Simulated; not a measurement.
The computed numbers are results of PBE, scalar-relativistic (collinear spin) in a plane-wave PAW code at 420 eV, Γ-centred 12×12×12 mesh, 0.05 eV Gaussian smearing. The datasets are the program's generated set soft_2.

A compound NiX has these computed properties.

| Item | Value |
| --- | --- |
| Space group | Fm-3m (No. 225) |
| Conventional cell | a = 5.464 Å, b = 5.464 Å, c = 5.464 Å, α = 90.00°, β = 90.00°, γ = 90.00° |
| Volume | 20.39 Å³/atom |
| Band gap | zero (metallic) |
| Density of states at the Fermi level | 0.69 states/(eV·atom) |
| Magnetic state | non-magnetic |
| Site spin moments | none |
| Bader charges | Ni -0.21; X 0.21 e |
| Formation energy from the elements (0 K, uncorrected) | 0.21 eV/atom (unstable against the elements) |
| Bulk modulus (Birch–Murnaghan) | 83 GPa |
| Pressure derivative B0′ | 4.3 |

Sites: Ni on 4b, X on 4a.

**Question.** Which element is X?
A. Tl
B. Pb
C. Bi
D. At

**Answer.** C. X is Bi, so the compound is NiBi.

This is a trial structure made by placing the elements on a prototype's sites, so it needn't be the stable form.

Spin–orbit coupling, which matters for such heavy elements, is left out.

Time and hardware: 8 of the runs behind this (inputs of 2 atoms) took 4.5 to 16 s of wall time each (median 4.7 s), on 2 threads of Arm Neoverse V2. Launch command: `dft run input.yaml --threads 2 --pin off --max-ram 2662MiB --backend cpu --events-out ev --progress --plain --runs-dir out`. The hosts were shared, and the program was a development build.
